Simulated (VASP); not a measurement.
The system is CsH.

```
Cs H
1.0
     0.00000    3.18927    3.18927
     3.18927    0.00000    3.18927
     3.18927    3.18927    0.00000
Cs H
1 1
Cartesian
  0.0000 0.0000 0.0000
  3.1893 3.1893 3.1893
```

The cell was built by a generator and needn't be a form met in nature.

Base run:

```yaml
Program: VASP 6.6.1
Functional: PBE
Potentials_or_basis: VASP PAW PBE potentials, release 64 (Cs_sv, H)
Cutoff: 520 eV
k_mesh: 6 × 6 × 6
Occupations: gaussian, width 0.01 eV
Spin: no spin polarisation
```

Its results: band gap on the k mesh 2.31 eV, direct; pressure 0.3 GPa.

Task: After a change of settings the same cell gave: band gap on the k mesh 3.25 eV, direct; pressure 0.1 GPa. Which change was it?
A. functional from PBE to HSE06; k mesh from 6 × 6 × 6 to 4 × 4 × 4
B. further incar settings from ALGO = Normal; EDIFF = 1e-06; NBANDS = 12 to ALGO = Fast; EDIFF = 1e-06; NBANDS = 12
C. k mesh from 6 × 6 × 6 to 8 × 8 × 1; further incar settings from ALGO = Normal; EDIFF = 1e-06; NBANDS = 12 to ALGO = Normal; EDIFF = 1e-07; NBANDS = 12

Result: A.

Caveats: some runs use coarse meshes; spin-orbit coupling is left out, which moves the levels of the heavy elements; the PAW data sets were made with another functional, which shifts forces and pressure a little (some runs).

Wall times with 2 atoms in the input: PBE single point (3 runs), 7.2 to 9.9 s each; HSE06 single point, 1.7 min. They ran on one MPI rank of Intel Xeon Platinum 8559C (Emerald Rapids). Launch command: `mpirun -np 1 vasp_std > vasp.out`. This isn't a like-for-like benchmark. The hosts were shared, so the times are rough.
